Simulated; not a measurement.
Stackings of close-packed layers of SnAs (capitals for Sn, lower case for the other element), each relaxed to a stress under 0.05 GPa; energies count from the stacking AcBaCb (R-3m).

Computed with DFT PBE, scalar-relativistic, plane waves, PAW.

Cutoff 420 eV, Gaussian smearing of 0.10 eV, energies at zero smearing, symmetry of each start kept, no spin polarisation.

```csv
start,atoms,k mesh,excess energy (meV/atom),spacing of like layers (Å),a (Å)
AbAc,4,12×12×6,39.6,3.542,4.029
AcBc,4,12×12×6,104.5,3.603,3.984
AcBcAbCb,8,12×12×3,58.0,3.505,4.028
AcBaCbAbCaBc,12,12×12×2,40.5,3.461,4.049
AcBaCaBaCb,10,12×12×3,44.4,3.472,4.048
AcBcAbCbAbCaBc,14,12×12×2,62.3,3.521,4.023
```

Zero in every row: gap on the mesh (eV).

Small energy differences in metals hang on the k mesh (about 10 mJ/m² or 1 to 2 meV/atom on the mesh of the relaxation).

Cost: 6 runs of about 9.9 core-minutes in all, on AMD EPYC 9R45 (Zen 5) (shared hosts).